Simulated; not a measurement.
**Notes on BaSrGeH**

```xyz
4
Lattice="4.6093 0.0000 0.0000 -2.3047 3.9918 0.0000 0.0000 0.0000 5.4249" Properties=species:S:1:pos:R:3 pbc="T T T"
Sr    0.0000    0.0000    0.0000
H     2.3049    1.3305    4.9127
Ge   -0.0002    2.6613    2.3880
Ba    2.3049    1.3305    3.0298
```

The numbers come from plane-wave PAW DFT: PBE, no spin polarisation, 420 eV, 9×9×6 Γ-centred k points, fermi-dirac occupations (width 0.1 eV). Nothing was relaxed.

Q: Which element gives electrons and which takes them?

A: Bader charges in e: Ba +0.73, Sr +1.31, Ge -1.34, H -0.70. In the mean Sr gives up most and Ge takes most.

Q: Where is the largest force?

A: The largest is on H2: 4.05 eV/Å, components (0.00, 0.00, 4.05). It makes 180° with the line to a nearest neighbour, Ba4 at 1.88 Å, pointing away from it.

Q: Is it stable against the elements?

A: 0.33 eV an atom against the elements' usual phases (free molecules for gases, crystals otherwise, with no correction for O₂ or N₂), so at this geometry it isn't bound against them. Relaxing would lower it.

Q: Metal or insulator?

A: It is a metal, with about 2.4 states/eV a cell as the mean within 0.25 eV of the Fermi level, mostly Ge p (70 %).

Q: What does the stress say?

A: The pressure is 12.8 GPa (compression positive), so with the atoms held at these fractions the cell would first expand; the forces are large, so a full relaxation may end otherwise.

Origin: a known structure type with other elements, at an estimated volume, so it need not be a known compound. Caveats: atoms or cell far from equilibrium.

The run behind this (4 atoms in its input) took 41 s of wall time on one thread (processor not recorded). The program was a development build.
